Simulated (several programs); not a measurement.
**What each method gives for WOTe (Janus 1T monolayer)**

A free-standing Janus 1T monolayer of WOTe, relaxed with r2SCAN in the unnamed code, was computed with several methods. In-plane lattice: a = 3.207 Å, b = 3.207 Å, γ = 120.0°; thickness between the outer nuclei 2.96 Å. W is surrounded by 3 O at 2.09 Å and 3 Te at 2.72 Å; O is surrounded by 3 W at 2.09 Å; Te is surrounded by 3 W at 2.72 Å and 6 Te at 3.21 Å. Computed, not measured; no magnetism was allowed, and whether the structure is a known phase isn't checked.

```
W O Te
1.0
     3.20669    0.00000    0.00000
    -1.60334    2.77707    0.00000
     0.00000    0.00000   30.17072
W O Te
1 1 1
Direct
  0.00000 0.00000 0.30966
  0.33333 0.66667 0.34169
  0.66667 0.33333 0.24355
```
Periodic in the plane only; c spans the vacuum.

Gaps and times are for a single point on this cell. Times are rough, from shared hosts (Arm Neoverse V1). PM6 (MOPAC), PM7 (MOPAC), GFN1-xTB (tblite), GFN2-xTB (tblite) treat a cluster of cells at its zone centre, which samples few k points: where these miss a band edge, the gap comes out too large for that reason alone. Gaps from k meshes are read at a limited set of points (mesh, symmetry points, PBE's band edges), so each method's own least gap may be somewhat smaller. xTB and the PM methods were fitted mostly to molecules, and can miss a solid's gap by electronvolts. Minimal bases can be far off for gaps. Times of the plane-wave ladder aren't listed, since it ran on unlike processors and cards. d marks a direct gap, i an indirect one (no mark: not told apart), a dash a value that wasn't computed or didn't pass its checks.

```tsv
method	kind	gap (eV)	atoms computed	processor time
GFN1-xTB (tblite)	tight binding	0	cluster	–
GFN2-xTB (tblite)	tight binding	0	cluster	–
light PBE (260 eV and a coarse mesh)	light plane-wave	0.02 d	3	4.1 s
PBE/single zeta (GPAW)	small basis	overlap 0.21	3	–
PBE	semilocal	0.01	3	–
LDA	semilocal	0.03 d	3	–
PBE+SOC	semilocal	0.05 i	3	–
PM7 (MOPAC)	semi-empirical	5.14	cluster	–
PM6 (MOPAC)	semi-empirical	3.42	cluster	–
r2SCAN	semilocal	0.07 d	3	–
HSE06	hybrid	0.25 i	3	–
PBE0	hybrid	0.84 i	3	–
```

Against HSE06 (0.25 eV) and with closed or daggered gaps left aside, the nearest gap at the points sampled is that of r2SCAN (-0.18 eV) and the farthest that of PM7 (MOPAC) (+4.89 eV). HSE06 is only a yardstick of convenience, and nearness to it can be luck.

With PBE the bands overlap or touch, or nearly. Semilocal functionals can close a real gap, so this doesn't show a metal; small gaps of other methods may in turn close between the points read or with spin-orbit coupling, and the solid may be a semimetal.

Only the rows marked +SOC include spin-orbit coupling.
